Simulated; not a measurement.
# Pd3PtSe4, before and after

The guess for Pd3PtSe4 was proposed by analogy with related compounds (Pmmm, No. 47). Its size is a guess.

POSCAR.start

```
Pd Pt Se
1.0
     3.61000    0.00000    0.00000
     0.00000    3.61000    0.00000
     0.00000    0.00000   12.70000
Pd Pt Se
3 1 4
Direct
  0.50000 0.50000 0.75000
  0.50000 0.50000 0.25000
  0.00000 0.00000 0.50000
  0.00000 0.00000 0.00000
  0.00000 0.50000 0.62500
  0.00000 0.50000 0.37500
  0.00000 0.50000 0.12500
  0.00000 0.50000 0.87500
```

Level of theory: DFT PBE, scalar-relativistic, plane waves, PAW. Cutoff 420 eV, Gaussian smearing, Γ-centred meshes. Cell and atoms relax first on a coarse mesh, the cell is then made exact in the group found at 0.06 to 0.08 Å, and last on a converged mesh; the steps can't lower the symmetry of their start. No spin polarisation.

POSCAR.end

```
Pd Pt Se
1.0
     3.72566    0.00000    0.00000
     0.00000    3.72691    0.00000
     0.00000    0.00000   12.93524
Pd Pt Se
3 1 4
Direct
  0.50000 0.50000 0.75041
  0.50000 0.50000 0.24959
  0.00000 0.00000 0.50000
  0.00000 0.00000 0.00000
  0.50000 0.00000 0.62488
  0.50000 0.00000 0.37512
  0.50000 0.00000 0.12391
  0.50000 0.00000 0.87609
```

The symmetry stays Pmmm (No. 47). The volume per atom grows by 8.5 %, from 20.7 to 22.5 Å³. The shortest distance goes from 2.40 Å (Pd–Se and Pt–Se) to 2.46 Å (Pt–Se). The end is written in a standard setting, so origin, axes and order of atoms can differ from the start's.

```yaml
Volume_per_atom: 22.45 Å³
Density: 7.68 g/cm³
Formation_energy: −0.31 eV/atom
Gap_on_the_8×8×4_mesh_of_the_8-atom_cell: 0 eV (the bands overlap slightly)
```

Energies over the elements count from the elements' standard structures at the same level, with no fitted energy shifts.

The last run used Gaussian smearing of 0.10 eV. These runs have no spin–orbit coupling, which can matter for Pt. The zero gap may come from the functional, which often closes small gaps, or the cell may be a true semimetal. The reference form of Se is held partly by dispersion forces, which this level lacks. Symmetry constrained the relaxation, so the result can be a saddle point. Another cell of the same search, in P4_2/m, lies 18 meV/atom lower, so this cell isn't the stable form at this level.

Wall-clock times, where recorded: PBE single point (2 runs, 8 atoms), 25 to 26 s each; PBE cell relaxation (3 runs, 8 to 16 atoms), 7.6 s to 4.1 min each. They ran on one thread of AMD EPYC 9R45 (Zen 5). Launch command: `dft run input.yaml --threads 1 --pin off --max-ram 2560MiB --backend cpu --events-out ev --progress --plain --runs-dir out`. The times give a sense of scale, and aren't a controlled comparison. The hosts were shared, and the program was a development build.
